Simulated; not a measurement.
# Equation of state of chromium, omega (AlB2-type)

Computed with DFT, r2SCAN, plane waves (500 eV) with PAW, scalar-relativistic. (PAW data from PBE, frozen cores regenerated.)

The cell is scaled uniformly from the relaxed one, with fractional coordinates and shape fixed. Energies are extrapolated to zero smearing, pressures are those at the given smearing. Magnetic state: spin not included. Spin polarisation is off; a magnetic state may lie lower.

```json
{"V (Å³/atom)": "10.196", "E − E₀ (meV/atom)": "163.7", "P (GPa)": "42.44"}
{"V (Å³/atom)": "10.660", "E − E₀ (meV/atom)": "67.3", "P (GPa)": "25.36"}
{"V (Å³/atom)": "11.123", "E − E₀ (meV/atom)": "15.4", "P (GPa)": "11.45"}
{"V (Å³/atom)": "11.587", "E − E₀ (meV/atom)": "0.0", "P (GPa)": "0.11"}
{"V (Å³/atom)": "12.050", "E − E₀ (meV/atom)": "14.2", "P (GPa)": "-9.12"}
{"V (Å³/atom)": "12.513", "E − E₀ (meV/atom)": "52.5", "P (GPa)": "-16.62"}
{"V (Å³/atom)": "12.977", "E − E₀ (meV/atom)": "110.5", "P (GPa)": "-22.71"}
```

Task: Fit a third-order Birch-Murnaghan equation.

Result: V₀ = 11.58 Å³/atom, B₀ = 255 GPa, B₀′ = 4.1.

Time and hardware: 7 timed runs behind this (r2SCAN equation of state; inputs of 3 atoms) needed 13 to 25 s of wall time each (median 20 s), on one thread of Intel Xeon Platinum 8259CL (Skylake/Cascade Lake). The hosts were shared, and the program was a development build.
